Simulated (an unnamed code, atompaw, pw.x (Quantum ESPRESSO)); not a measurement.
# From atom to crystal: PAW (atompaw) potential for carbon

```json
{
  "Element": "C",
  "Generator": "atompaw 4.2.0.5",
  "Type": "PAW",
  "Functional": "PBE",
  "Relativity": "scalar-relativistic",
  "Frozen core": "[He]",
  "Valence charge": "4",
  "Reference configuration": "2s2 2p2",
  "Partial waves": "2s (bound): rc 3.00 bohr; 2s channel at -0.3 Ry: rc 3.00 bohr; 2p (bound): rc 3.00 bohr; 2p channel at 1.4 Ry: rc 3.00 bohr",
  "Local potential": "vpsmatchnc scheme with l = 2 at 0 Ry, radius 2.95 bohr",
  "Core correction": "smooth core density matched at 2.95 bohr",
  "Augmentation charge": "sinc compensation charge, radius 2.85 bohr; PAW radius 3.00 bohr; waves and projectors: custom polynom2 7 10 vanderbiltortho"
}
```

Crystal test: sc C in pw.x 7.5, no spin, 18³ k-points, Fermi–Dirac smearing 0.01 Ry, cutoffs 40/400 Ry. The reference is all-electron LAPW (unnamed code) with the same functional, mesh and smearing; V0 and B0 come from Birch–Murnaghan fits to the pressures at five volumes. Errors are pseudo minus all-electron; Δ is the rms difference of the E(V) curves that follow from these fits, minima aligned, over ±6 % about the mean V0. Mesh and smearing are coarse, so the numbers serve the comparison and aren't converged zero-temperature values; the lattice is a test structure that the element need not adopt.

All-electron: a0 = 1.777 Å (V0 = 5.61 Å³/atom), B0 = 325.5 GPa.

**Question.** How far does the potential miss the all-electron equation of state?

**Answer.** converged, but broken (pressure over 100 GPa off). The pressure does not cross zero within the volumes sampled, so no fit is given. The largest radius (3.00 bohr) exceeds half the bond length (1.66 bohr), so the spheres overlap, which is one possible source of error among others. A pressure error of this size marks a broken potential; the numbers have no physical meaning.

```csv
V (Å³/atom),P all-electron (GPa),P pseudo (GPa)
5.160,31.71,382.79
5.296,20.87,366.19
5.432,11.16,349.81
5.568,2.49,333.62
5.704,-5.20,317.98
```

**Question.** At the middle volume, how do free energy and pressure move when the wave cutoff is lowered (ecutrho held at 400 Ry)?

**Answer.**

| cutoff (Ry) | shift of F (meV/atom) | shift of P (GPa) |
| --- | --- | --- |
| 18 | +50.4 | -0.30 |
| 24 | +27.5 | -1.17 |
| 32 | +4.1 | +0.12 |

The run at the middle volume (220 k-points, 9 iterations) took about 7 s on one core of a shared host (Intel(R) Xeon(R) Platinum 8488C, 96 threads, 372 GiB, load 58).
